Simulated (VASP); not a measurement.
# GaN: ion-clamped dielectric tensor, by form of the calculation

GaN, F-43m (no. 216), 2 atoms in the cell. PBE, ion-clamped dielectric tensor and Born charges; PAW potentials Ga_d, N (PBE set).

| Form of the calculation | Ion-clamped dielectric constant, mean | Refractive index at zero frequency, mean | Time (s) |
|---|---|---|---|
| usual: local fields of Hartree and exchange-correlation potentials | 6.15 | 2.48 | 68 |
| Hartree local fields alone (LRPA) | 5.81 | 2.41 | 59 |
| momentum operator form (LNABLA) | 6.16 | 2.48 | 69 |

## Input of the first row

INCAR:
```
SYSTEM = GaN
PREC = Accurate
ENCUT = 520
EDIFF = 1E-8
ISMEAR = 0
SIGMA = 0.02
LREAL = .False.
LASPH = .True.
ALGO = Normal
NELM = 120
LWAVE = .False.
LCHARG = .False.
GGA = PE
LEPSILON = .True.
KPAR = 2
```

KPOINTS:
```
k-points
0
Gamma
  12 12 12
```

POSCAR:
```
GaN
1.0
    0.0000000000      2.2741589588      2.2741589588
    2.2741589588      0.0000000000      2.2741589588
    2.2741589588      2.2741589588      0.0000000000
Ga N
1 1
Direct
    0.0000000000      0.0000000000      0.0000000000
    0.2500000000      0.2500000000      0.2500000000
```

Commands:
```
cat potpaw_PBE.64/Ga_d/POTCAR potpaw_PBE.64/N/POTCAR > POTCAR
mpirun -np 2 vasp_std > vasp.out
```

Changes of the last row against the first:
```
+ LNABLA = True
```

VASP 6.6.1 took 68 s on 2 cores (Intel Xeon 6975P-C (Granite Rapids)), a shared host.
